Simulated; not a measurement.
All numbers below come from DFT PBE, scalar-relativistic, plane waves, PAW. Several structures of Ge₃As₂ were relaxed, and the powder pattern of one of them was computed from 10° to 70° in 2θ (λ = 1.5406 Å; lines under 1 % are left out).

Cu Kα1 powder pattern (kinematic, no thermal factors).
```tsv
2θ (°)	relative intensity
17.07	7
21.91	2
23.04	4
26.11	6
31.00	4
31.36	5
32.89	70
34.52	7
34.86	31
35.10	100
35.60	15
40.97	28
43.80	4
46.68	29
47.08	13
50.06	12
50.54	21
50.62	17
51.94	10
52.86	18
53.73	19
56.19	9
59.84	7
59.89	1
62.23	2
64.03	5
65.44	2
66.12	5
67.80	3
68.97	10
69.37	5
```

Question: Which structure gives it?
A.

```
Ge As
1.0
     3.40953   -5.19176    0.00000
     3.40953    5.19176    0.00000
     0.00000    0.00000    5.76395
Ge As
6 4
Direct
  0.00000 0.00000 0.50000
  0.50000 0.50000 0.00000
  0.09400 0.40600 0.25000
  0.40600 0.09400 0.75000
  0.59400 0.90600 0.25000
  0.90600 0.59400 0.75000
  0.66174 0.33826 0.37289
  0.83826 0.16174 0.87289
  0.16174 0.83826 0.12712
  0.33826 0.66174 0.62711
```

B.

```
Ge As
1.0
     3.75033    0.00000    0.00000
    -1.87516    3.24788    0.00000
     0.00000    0.00000   17.41986
Ge As
6 4
Direct
  0.00000 0.00000 0.25000
  0.00000 0.00000 0.75000
  0.33333 0.66667 0.93766
  0.66667 0.33333 0.43766
  0.33333 0.66667 0.56234
  0.66667 0.33333 0.06234
  0.33333 0.66667 0.14659
  0.66667 0.33333 0.64659
  0.33333 0.66667 0.35341
  0.66667 0.33333 0.85341
```

C.

```
Ge As
1.0
    -1.92761    6.09621    2.44941
     1.92761   -6.09621    2.44941
     1.92761    6.09621   -2.44941
Ge As
3 2
Direct
  0.81334 0.16661 0.64673
  0.51987 0.16661 0.35327
  0.39510 0.39510 0.00000
  0.16556 0.01084 0.15471
  0.85613 0.01084 0.84529
```

Answer: A. Its strongest line, at 2θ = 35.10°, has d = λ/(2 sin θ) = 2.555 Å and is the (2 2 1) reflection of the conventional Cmce cell with a = 6.819 Å, b = 10.384 Å, c = 5.764 Å. The others have their strongest lines at 37.8° (B); 29.5° (C).

The cells needn't be stable.
